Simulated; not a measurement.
**Forms of In3B2As: one energy to predict**

Computed with DFT PBE, scalar-relativistic, plane waves, PAW. Settings: cutoff 420 eV, Γ-centred meshes spaced at most about 0.3 Å⁻¹, and about 0.25 Å⁻¹ or finer for metals (2π included), Gaussian smearing. No spin polarisation.

All energies are static (0 K, no zero-point motion). Rows are sorted by volume; energies count from the lowest form computed. Coordination counts As or B atoms around In (for each partner element, those within 1.25 times its shortest distance or 1.15 times the sum of covalent radii, where it is the nearest in units of that sum or under 1.3; a plus sign parts groups by distance over the sum of covalent radii; the shortest distance is added where it exceeds 1.18 times the sum of covalent radii; a slash parts the counts of unlike sites).

```tsv
row	form	source	atoms	coordination	V (Å³/atom)	gap on mesh (eV)	ΔE (meV/atom)
1	P-3m1	invented	6	In 6	18.2	0	0
2	P6/mmm	invented	6	In 2/5	19.4	0	327
3	P6/mmm	invented	6	In 4	20.1	0	200
4	P-6m2	invented	6	In 2/3/6 from 3.0 Å	21.2	0	?
5	R-3m	invented	6	In 2+2	37.1	0	198
```

The cell of row 4:

```cif
data_structure
_symmetry_space_group_name_H-M 'P-6m2'
_symmetry_Int_Tables_number 187
_cell_length_a 4.9590
_cell_length_b 4.9590
_cell_length_c 5.9827
_cell_angle_alpha 90.000
_cell_angle_beta 90.000
_cell_angle_gamma 120.000
_cell_volume 127.41
loop_
_atom_site_label
_atom_site_type_symbol
_atom_site_symmetry_multiplicity
_atom_site_Wyckoff_symbol
_atom_site_fract_x
_atom_site_fract_y
_atom_site_fract_z
_atom_site_occupancy
In1 In 1 a 0.00000 0.00000 0.00000 1
In2 In 1 d 0.33333 0.66667 0.50000 1
In3 In 1 c 0.33333 0.66667 0.00000 1
B1 B 2 i 0.66667 0.33333 0.86501 1
As1 As 1 b 0.00000 0.00000 0.50000 1
```

Question: Estimate the missing energy, and say where the row ranks.

Answer: 281 meV/atom, which puts it above row 3 and below row 2. The shortest distance is 1.62 Å (B–B) in row 4 and 2.50 Å (In–B) in the lowest form (row 1). Row 4 holds B–B pairs (shortest 1.62 Å); in the lowest form (row 1) the shortest B–B distance is 3.47 Å.

An observed structure of this formula, if there is one, may be missing.

Cells relaxed within their symmetry can be saddle points. Some candidate types were left out of the draw beforehand, so a known form may be missing.
